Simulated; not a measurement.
**Structures of SnW₂N₃: which is lowest?**

Plane-wave DFT with scalar-relativistic PAW potentials, cutoff 420 eV, Γ-centred meshes chosen by cell and gap, Gaussian smearing with energies taken to zero width. Every cell was relaxed (cell and atoms) in a run of its own, within the symmetry of its start. Functional: PBE.

Relaxed structures (starts from databases or built by putting these elements on another compound's sites):
A. P-3m1, 6 atoms in the computed cell, a = 5.288 Å, c = 4.163 Å; sites (symmetry × multiplicity) Sn -3m. × 1, W 3m. × 2, N .2/m. × 3; start: built
B. P6/mmm, 6 atoms in the computed cell, a = 5.543 Å, c = 2.773 Å; sites (symmetry × multiplicity) Sn 6/mmm × 1, W -6m2 × 2, N mmm × 3; start: built

Problem. Rank them by energy. Could pressure change the order?

Solution.
| structure | group | E − E(lowest) (meV/atom) | V (Å³/atom) | gap on mesh (eV) |
| --- | --- | --- | --- | --- |
| B | P6/mmm | 0.0 | 12.30 | 0.00 |
| A | P-3m1 | 204 | 16.80 | 0.00 |

B is lowest, 204 meV/atom under A. The lowest is also the densest of these, so pressure wouldn't bring one of the others in at first order. Other structures may lie lower than all of these, and vibrations aren't counted.

Spin-orbit coupling is left out, which matters for the bands of heavy elements. Spin polarisation was left out, and a magnetic state may lie lower.

Time and hardware: of two timed runs behind this (PBE cell relaxation; inputs of 6 atoms), the shorter took 1.9 min of wall time and the longer 2.2 min, on one thread of Arm Neoverse V1. Launch command: `dft run input.yaml --threads 1 --pin off --max-ram 2560MiB --backend cpu --events-out ev --progress --plain --runs-dir out`. The hosts were shared with other jobs. The program was a development build.
